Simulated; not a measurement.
**A sheet of MoTe2 under strain**

A free-standing layer, 3 atoms in a cell of 3.445 × 3.445 Å at 120° (1T type), 3.75 Å between its outer nuclei, built from a prototype, its stability not tested in these runs. The program: PBE+D3(BJ), PAW, 420 eV, 12×12×1 mesh. It is strained by x per cent equally along both axes, atoms relaxed; y is the tensile stress along x per length. The small cell can't ripple, as a free sheet would under compression.

```
x (%) y (N/m) vacuum level over E_F (eV)
 -4.0    -4.99                        4.13
 -2.0    -2.20                        4.15
  0.0     0.01                        4.18
  2.0     1.65                        4.20
  4.0        ?                           ?
  7.0     4.23                        4.24
```

Q: Fit y = c1 x + c2 x² to the other rows, give the stiffness, and predict the missing row.

A: Least squares on the rows shown. y = 1.005 x − 0.05771 x². The stiffness C11 + C12 is 100 c1 = 100 N/m. With a term in x³ added, the coefficient of x becomes 0.9518, 5 % less, which shows how far this figure hangs on the form. At x = 4.0 the fit asked for gives 3.10 N/m. The run gave 2.90 N/m, so the fit is 0.20 N/m too high, 2.2 % of the span of the series, against an rms of 0.07 N/m on the fitted rows. With a term in x³ added, a fit to the same known rows predicts 2.91 N/m, so most of the miss is curvature that the known rows already hold.

In the withheld run the vacuum level lies 4.22 eV over E_F. In 2 of the 6 runs an atom lies near a switch of its D3 coefficient C6 between reference coordination numbers, so the dispersion energy changes steeply there and can bend the curve.

Wall-clock times with 3 atoms in the input, where recorded: PBE+D3(BJ) cell relaxation, 6.4 s on 2 threads of AMD EPYC 9R45 (Zen 5); PBE+D3(BJ) relaxation (5 runs), 2.1 to 2.8 min each on one thread of Intel Xeon at 2.5 GHz (Skylake/Cascade Lake). Launch command of the longest: `dft run input.yaml --threads 1 --pin off --max-ram 2560MiB --backend cpu --events-out ev --progress --plain --runs-dir out`. This isn't a like-for-like benchmark. The hosts were shared with other jobs. The program was a development build.
